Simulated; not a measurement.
Theory: DFT PBE, scalar-relativistic, plane waves, PAW. Settings: cutoff 420 eV, Γ-centred meshes spaced at most about 0.3 Å⁻¹, and about 0.25 Å⁻¹ or finer for metals (2π included), Gaussian smearing. No spin polarisation.

Temperature and zero-point effects are left out.

Compare these two cells of Li₂Rh₃, each relaxed at this level.

A.

```xyz
5
Lattice="-1.3710 1.3710 9.5245 1.3710 -1.3710 9.5245 1.3710 1.3710 -9.5245" Properties=species:S:1:pos:R:3 pbc="T T T"
Li    0.0000    0.0000    3.6135
Li    0.0000    0.0000   15.4356
Rh    0.0000    0.0000    7.6820
Rh    0.0000    0.0000   11.3670
Rh    0.0000    0.0000    0.0000
```

B.

```xyz
5
Lattice="-1.3020 2.1210 6.2930 1.3020 -2.1210 6.2930 1.3020 2.1210 -6.2930" Properties=species:S:1:pos:R:3 pbc="T T T"
Li    0.0000    2.1210    2.5447
Li    1.3020    0.0000    3.7483
Rh    0.0000    0.0000    6.2930
Rh    0.0000    0.0000    1.2415
Rh    0.0000    0.0000   11.3444
```

Task: Which form is favoured at zero pressure, and by what margin per atom?

Result: A is lower, by 110 meV/atom. A has space group I4/mmm (No. 139), 14.3 Å³/atom and no gap on its mesh; B has space group Immm (No. 71), 13.9 Å³/atom and no gap. Counting all near atoms (those within 1.25 times the shortest distance at each site; a slash parts the counts of unlike sites), A has Li 12, Rh 12 and B has Li 12, Rh 11/14. The lower one is the more open, so pressure narrows the difference. Both come from invented guesses.

Cells relaxed within their symmetry can be saddle points.
